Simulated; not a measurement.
## YbCu2Te4: competing structures

Theory: DFT PBE, scalar-relativistic, plane waves, PAW. Settings: cutoff 420 eV, Γ-centred meshes spaced at most about 0.3 Å⁻¹, and about 0.25 Å⁻¹ or finer for metals (2π included), Gaussian smearing. No spin polarisation.

The zero of energy is the elements' standard structures at the same level; no fitted shifts are applied.

These are static total energies at zero pressure. Larger cells and other orderings weren't all tried, so the list isn't exhaustive. For metals, differences of a few meV/atom aren't resolved. Spin–orbit coupling, which can matter for Te, is left out. In such compounds of Cu and Yb a zero gap at this level may well be an artefact, since no Hubbard U is applied. The reference form of Te is held partly by dispersion forces, which this level lacks.

Invented guesses were relaxed alike, and ends that match in structure were merged. ΔE counts from the first row. Coordination counts Te atoms around Cu and Yb (those within 1.25 times the shortest such distance or 1.15 times the sum of covalent radii; a plus sign parts nearer from farther groups).

```
#          reached from  type and space group  atoms  Å³/atom  coordination  ΔE (meV/atom)  gap on mesh (eV)
1           random cell         Cmmm (No. 65)      7     30.9    Yb 8, Cu 4              0              0.00
2           random cell         Amm2 (No. 38)      7     32.1    Yb 8, Cu 4             22              0.00
3   Cu2WS4 type (I-42m)       I-42m (No. 121)      7     24.7    Yb 8, Cu 4             55              0.00
4  ZnGa2S4 type (I-42m)       I-42m (No. 121)      7     30.4    Yb 4, Cu 4             95              0.00
5  ZnGa2S4 type (P-42m)       P-42m (No. 111)      7     31.3    Yb 4, Cu 4            101              0.00
6           random cell       P-3m1 (No. 164)      7     28.7  Yb 6, Cu 2+3            112              0.00
```

The lowest: Space group Cmmm (No. 65), orthorhombic, a = 7.711 Å, b = 8.517 Å, c = 6.591 Å. Yb is surrounded by 8 Te at 3.30 Å; Cu has 4 Te at 2.59 Å; Te is surrounded by 2 Cu at 2.59 Å, 2 Te at 3.26–3.33 Å and 2 Yb at 3.30 Å. Its energy over the elements is −0.34 eV/atom. A negative formation energy is needed for stability but isn't enough: competing phases decide. An observed structure of this formula, if there is one, may be missing.

```
CELL_PARAMETERS angstrom
3.85526 -4.25870 0.00000
3.85526 4.25870 0.00000
0.00000 0.00000 6.59147
ATOMIC_POSITIONS crystal
Yb 0.50000 0.50000 0.00000
Cu 0.19375 0.80625 0.50000
Cu 0.80625 0.19375 0.50000
Te 0.00000 0.50000 0.75239
Te 0.50000 0.00000 0.24761
Te 0.50000 0.00000 0.75239
Te 0.00000 0.50000 0.24761
```

The second: Space group Amm2 (No. 38), orthorhombic, a = 7.836 Å, b = 6.549 Å, c = 8.768 Å. Yb is surrounded by 1 Cu at 2.97 Å, 8 Te at 3.26–3.40 Å and 2 Cu at 3.57 Å; around Cu on its first site lie 4 Te at 2.61 Å; Cu on its second site is surrounded by 4 Te at 2.59 Å, 1 Yb at 2.97 Å and 2 Yb at 3.57 Å; Te is surrounded by 2 Cu at 2.59–2.61 Å, 2 Yb at 3.26–3.40 Å and 2 Te at 3.27–3.28 Å. Counting Te atoms around Cu and Yb, the first and the second both have Yb 8, Cu 4. Cells relaxed within their symmetry can be saddle points.

```
Yb Cu Te
1.0
     7.83593    0.00000    0.00000
     0.00000    3.27425    4.38379
     0.00000   -3.27425    4.38379
Yb Cu Te
1 2 4
Direct
  0.00000 0.51982 0.51982
  0.50000 0.23522 0.23522
  0.00000 0.18133 0.18133
  0.24228 0.50689 0.00776
  0.75772 0.00776 0.50689
  0.24228 0.00776 0.50689
  0.75772 0.50689 0.00776
```

Some structure types and database cells were kept out of the candidates from the start, so a known form may be missing.
